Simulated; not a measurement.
Level of theory: DFT PBE, scalar-relativistic, plane waves, PAW. Several structures of Y2CdO4 were relaxed, and the powder pattern of one of them was computed from 10° to 70° in 2θ (λ = 1.5406 Å; lines under 1 % are left out).

Cu Kα1 powder pattern (kinematic, no thermal factors).
2θ (°) (relative intensity): 15.45 (46), 16.45 (21), 19.71 (25), 25.26 (13), 25.40 (13), 29.87 (3), 30.42 (17), 31.19 (33), 31.63 (4), 32.36 (56), 33.17 (6), 33.26 (28), 36.13 (100), 40.04 (39), 40.27 (4), 40.65 (8), 40.99 (6), 42.24 (1), 42.31 (7), 46.43 (2), 47.10 (5), 47.57 (2), 48.02 (5), 48.22 (4), 49.40 (2), 51.55 (2), 51.86 (15), 52.17 (17), 53.66 (30), 54.67 (2), 54.69 (3), 54.75 (3), 55.09 (2), 56.31 (3), 56.35 (25), 57.34 (1), 57.68 (3), 58.61 (2), 58.82 (2), 59.92 (3), 61.21 (12), 61.80 (1), 62.05 (10), 62.30 (1), 63.24 (2), 63.29 (9), 63.70 (11), 65.06 (7), 66.05 (4), 67.73 (15), 67.90 (2), 67.92 (7), 69.02 (2), 69.63 (4), 69.84 (6)

Question: Which structure gives it?
A. Space group P2/m (No. 10), monoclinic, a = 5.545 Å, b = 3.504 Å, c = 5.903 Å, β = 103.9°. Around Y on its first site lie 6 O at 2.32–2.34 Å, 6 Y at 3.43–3.50 Å and 2 Cd at 3.53 Å; Cd is surrounded by 2 O at 2.21 Å, 4 O at 2.67 Å, 4 Y at 3.28 Å, 2 Cd at 3.50 Å and 2 Y at 3.53 Å; O on its first site has 1 Cd at 2.21 Å and 3 Y at 2.28–2.34 Å; 2 more sites not described.
B. Space group P3m1 (No. 156), trigonal, a = 3.675 Å, c = 9.593 Å. Around Y on its first site lie 6 O at 2.34–2.38 Å; Cd is surrounded by 4 O at 2.23–2.24 Å; O on its first site is surrounded by 3 Cd at 2.24 Å and 1 Y at 2.30 Å; 4 more sites not described.
C. Space group R-3m (No. 166), trigonal, a = 3.556 Å, c = 27.329 Å. Around Y lie 3 O at 2.16 Å, 1 O at 2.42 Å, 3 O at 2.59 Å and 1 Cd at 3.01 Å; around Cd lie 6 O at 2.51 Å and 2 Y at 3.01 Å; around O on its first site lie 3 Cd at 2.51 Å and 3 Y at 2.59 Å; 1 more site not described.

Answer: A. Its strongest line, at 2θ = 36.13°, has d = λ/(2 sin θ) = 2.484 Å and is the (1 1 1) reflection of the conventional P2/m cell with a = 5.545 Å, b = 3.504 Å, c = 5.903 Å, β = 103.9°. The others have their strongest lines at 29.5° (B); 29.2° (C).

The cells needn't be stable.
